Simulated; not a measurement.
Problem. Write an input for a single-point calculation of YPb3 with PBE (scalar-relativistic), a cutoff of 420 eV (density cutoff 4 times that), a Γ-centred 8×8×8 mesh and Gaussian smearing of 0.05 eV, without spin polarisation. Forces, stress and eigenvalues are wanted. The structure:
```
CELL_PARAMETERS angstrom
4.8390206452 0.0000000000 0.0000000000
0.0000000000 4.8390206452 0.0000000000
0.0000000000 0.0000000000 4.8390206452
ATOMIC_POSITIONS crystal
Y 0.0000000000 0.0000000000 0.0000000000
Pb 0.0000000000 0.5000000000 0.5000000000
Pb 0.5000000000 0.5000000000 0.0000000000
Pb 0.5000000000 0.0000000000 0.5000000000
```

Solution. 
```yaml
crystal:
  lattice:
    - [4.8390206452, 0.0, 0.0]
    - [0.0, 4.8390206452, 0.0]
    - [0.0, 0.0, 4.8390206452]
  atoms:
    - { symbol: "Y", position: [0.0, 0.0, 0.0] }
    - { symbol: Pb, position: [0.0, 0.5, 0.5] }
    - { symbol: Pb, position: [0.5, 0.5, 0.0] }
    - { symbol: Pb, position: [0.5, 0.0, 0.5] }
basis:
  ecutwfc: 420
  ecutrho_ratio: 4
kpoints:
  mp_grid: { grid: [8, 8, 8] }
hamiltonian:
  xc: pbe
scf:
  occupations: { method: gaussian, width: 0.05 }
output:
  forces: true
  stress: true
  eigenvalues: true
```

Launched as:
```sh
dft run input.yaml --threads 2 --pin off --max-ram 2662MiB --backend cpu --events-out ev --progress --plain --runs-dir out
```

Run as written, it has 53 valence electrons, 2205 plane waves at Γ, 48 symmetry operations and 35 irreducible k-points; it took 6 SCF iterations in all. Run time: 3.9 s on 2 threads of Arm Neoverse V2, on a shared host, peak memory 0.42 GiB.

The start was a prototype's sites filled with these elements; the Crystallography Open Database holds the compound in this structure.
